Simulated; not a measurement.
Te$_{2}$Os: input and output

The input, for the program (plane waves, PAW):

```yaml
crystal:
  lattice:
    - [6.324161, -0.003138, -0.034949]
    - [-0.003138, 6.318216, -0.015917]
    - [-0.034949, -0.015917, 6.324319]
  atoms:
    - { symbol: Os, position: [0.015716, 0.990825, 0.00109] }
    - { symbol: Os, position: [0.471173, 0.008371, 0.482901] }
    - { symbol: Os, position: [0.517279, 0.494561, 0.973785] }
    - { symbol: Os, position: [0.976217, 0.508691, 0.48217] }
    - { symbol: Te, position: [0.363927, 0.382888, 0.382207] }
    - { symbol: Te, position: [0.085817, 0.613154, 0.88065] }
    - { symbol: Te, position: [0.877006, 0.115277, 0.596582] }
    - { symbol: Te, position: [0.635784, 0.891908, 0.125437] }
    - { symbol: Te, position: [0.621761, 0.639092, 0.590709] }
    - { symbol: Te, position: [0.890865, 0.392298, 0.10628] }
    - { symbol: Te, position: [0.095537, 0.886693, 0.361857] }
    - { symbol: Te, position: [0.38463, 0.097538, 0.896187] }
kpoints:
  mp_grid: { grid: [3, 3, 3], shift: [0.5, 0.5, 0.0] }
magnetization:
  spin_polarized: false
scf:
  occupations: { method: fermi_dirac }
  lower_state_search: "off"
  max_iter: 200
hamiltonian:
  pseudopotentials: { kind: paw }
  xc: pbe
basis:
  ecutwfc: 420
  fft_grid_basis: typed
output:
  forces: true
  stress: true
  eigenvalues: true
  populations: true
  elf: true
  write_potential: true
  volumetric_format: npy
  dos:
    e_range: [-12, 8]
    de: 0.05
    projected: { site_lists: { Os: [Os], Te: [Te] } }
checkpoint:
  read: saved_state
```

Launched with:

```sh
dft run input.yaml --threads 2 --pin off --max-ram 2560MiB --backend cpu --events-out ev --progress --plain --runs-dir out
```

The saved state is an earlier solution for the same cell, perhaps on another mesh. 

Excerpt of what it printed:

```
Pseudopotentials: kind: paw
Pseudopotential: Os, paw, valence charge 16, recommended cutoff 420 eV (normal), Os.paw
Pseudopotential: Te, paw, valence charge 16, recommended cutoff 420 eV (normal), Te.paw
Functional definition: PBE
  exchange = pbe_x(kappa = kappa, mu = beta*pi^2/3)
  correlation = pbe_c(beta = beta)
Crystal: 12 atoms, lattice volume = 252.694 Å³
Basis set: ecut = 420 eV, 4945 PW (Γ), exchange–correlation on 90×90×90 points (8 copies of the dense FFT grid, shifted against one another)
Bands: 116, of which v1, the nominal top of the filled ones, is band 96 counted from 1 (95 counted from 0)
Symmetry: 1 space group operations
Space group: P1 (ITA 1), of the structure as read, at distance tolerance 6.3e-5 Å
k-points: 14 of 27 (time reversal used)
Initial density: read from a saved state, or passed on in memory by an earlier SCF of this step, an earlier step, the calling program or the single point that the run made first
Functional: x = pbe(κ = 0.804, μ = 0.2195), c = pbe(β = 0.0667)
SCF iter   1: F=—  Δρ=7.03e-4  dr2=1.08e-3
SCF iter   2: F=—  Δρ=3.74e-4  dr2=3.22e-4
SCF iter   3: F=—  Δρ=4.95e-5  dr2=7.86e-6
SCF iter   4: F=—  Δρ=1.57e-5  dr2=5.84e-7
SCF iter   5: F=-101373.4040 eV  Δρ=3.48e-6  dr2=3.16e-8
SCF iter   6: F=-101373.4040 eV  Δρ=6.99e-7  dr2=1.20e-9
Free energy (F): -101373.4040 eV
Harris-Foulkes:  -101373.4040 eV  (|F-HF|=5.53e-10)
Internal energy: -101373.3995 eV  (E = F + TS)
E sigma→0 (E₀):  -101373.4017 eV
Entropy (-TS):   -0.0045 eV (-0.375 meV/atom)
Fermi energy:    16.6571 eV
--- Per-component energies (eV) ---
  E_band       = -2044.5815
  E_kinetic    = 3745.7011
  E_local      = -12248.7392  (includes V_loc(G=0)·N_el)
  E_nonlocal   = -2483.5436
  E_hartree    = 7415.2645
  E_xc         = -2077.8179
  E_vxc        = -1992.6039  (∫ρ·V_xc dr)
  E_paw        = -73358.9804  (= ΣΔE_a)
  E_vpaw       = -3895.9237  (= ΣTr[D̂ρ^β])
  E_aug_tail   = -0.0018  (compensation charges beyond the density's cutoff)
  E_ewald      = -22365.2823
  E_smearing   = -0.0045  (= −TS)
--- Forces (eV/Å), atoms counted from 1 ---
  atom   1  Os    -2.5108     1.9028    -1.8793
  atom   2  Os     1.8230    -0.7026     1.4668
  atom   3  Os    -1.9075     0.7408     1.4074
  atom   4  Os     1.8356    -0.2436     0.4617
  atom   5  Te    -0.5855    -0.3695    -2.0824
  atom   6  Te     6.2430     3.3701    -5.0754
  atom   7  Te    -2.6999     2.9198     3.1104
  atom   8  Te     0.5972    -3.0058     0.4813
  atom   9  Te    -1.0230     0.0086     2.5870
  atom  10  Te    -4.4281    -5.0592     3.3102
  atom  11  Te     3.8304    -2.7955     0.1130
  atom  12  Te    -1.1744     3.2340    -3.9007
--- Stress (GPa, compression-positive) ---
       17.7201      -0.0255      -1.3770
       -0.0255      16.4221      -2.5630
       -1.3770      -2.5630      17.9239
  P = ⅓ Tr σ = 17.3554 GPa (173.554 kbar)
--- Löwdin populations: 12 sites ---
  site symbol       q [e]
     0     Os     16.1935
     1     Os     16.1654
     2     Os     16.1526
     3     Os     16.1816
     4     Te     15.8095
     5     Te     15.7451
     6     Te     15.8345
     7     Te     15.7629
     8     Te     15.7052
     9     Te     15.6602
    10     Te     15.5906
    11     Te     15.7035
  spilling = 0.0078 (of n_electrons = 192.0000)
```

Origin: a strained cell with displaced atoms, so it need not be a known compound. Caveats: atoms or cell far from equilibrium.

Cost: the run behind this (12 atoms in its input) took 1.9 min (wall time) on 2 threads (processor not recorded). The program was a development build.
